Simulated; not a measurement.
Guessed and relaxed cells of InTe

A trial structure of InTe was built thus: ordered superstructure of diamond (F-43m, No. 216) (sublattice all; occupants of the shared sites, in ratio, Te: 1, In: 1). The dimensions are guesses.

start.cif

```cif
data_structure
_symmetry_space_group_name_H-M 'F-43m'
_symmetry_Int_Tables_number 216
_cell_length_a 6.7888
_cell_length_b 6.7888
_cell_length_c 6.7888
_cell_angle_alpha 90.000
_cell_angle_beta 90.000
_cell_angle_gamma 90.000
_cell_volume 312.89
loop_
_atom_site_label
_atom_site_type_symbol
_atom_site_symmetry_multiplicity
_atom_site_Wyckoff_symbol
_atom_site_fract_x
_atom_site_fract_y
_atom_site_fract_z
_atom_site_occupancy
In1 In 4 c 0.25000 0.25000 0.25000 1
Te1 Te 4 a 0.00000 0.00000 0.00000 1
```

Method: DFT PBE, scalar-relativistic, plane waves, PAW. Cutoff 420 eV, Gaussian smearing, Γ-centred meshes. Cell and atoms relax on a converged mesh. In metals the finer mesh still leaves noise of several meV/atom or more. The steps can't lower the symmetry of their start. No spin polarisation.

end.cif

```cif
data_structure
_symmetry_space_group_name_H-M 'F-43m'
_symmetry_Int_Tables_number 216
_cell_length_a 7.0634
_cell_length_b 7.0634
_cell_length_c 7.0634
_cell_angle_alpha 90.000
_cell_angle_beta 90.000
_cell_angle_gamma 90.000
_cell_volume 352.40
loop_
_atom_site_label
_atom_site_type_symbol
_atom_site_symmetry_multiplicity
_atom_site_Wyckoff_symbol
_atom_site_fract_x
_atom_site_fract_y
_atom_site_fract_z
_atom_site_occupancy
In1 In 4 d 0.25000 0.25000 0.75000 1
Te1 Te 4 a 0.00000 0.00000 0.00000 1
```

The symmetry stays F-43m (No. 216). The end has the zinc blende type. The volume per atom grows by 12.6 %, from 39.1 to 44.1 Å³. The shortest distance goes from 2.94 Å (In–Te) to 3.06 Å (In–Te). The end is written in a standard setting, so origin, axes and order of atoms can differ from the start's.

```
Volume per atom                             : 44.05 Å³
Density                                     : 4.57 g/cm³
Formation energy                            : −0.14 eV/atom
Gap on the 14×14×14 mesh of the 2-atom cell : 0 eV (a metal)
```

Formation energies are uncorrected and refer to the elements' standard structures at the same level. A negative formation energy is needed for stability but isn't enough: competing phases decide.

The last run used Gaussian smearing of 0.10 eV. Spin–orbit coupling, which can matter for Te, is left out. An odd number of electrons in the primitive cell allows no gap without spin; a larger cell or a magnetic state could open one. The cell is a metal run without spin; a magnetic state may lie lower. The reference form of Te is held partly by dispersion forces, which this level lacks. A structure relaxed within its symmetry needn't be a true minimum. In all, the 3 runs took 2.5 min on 1 thread of Arm Neoverse V1, on a shared host.
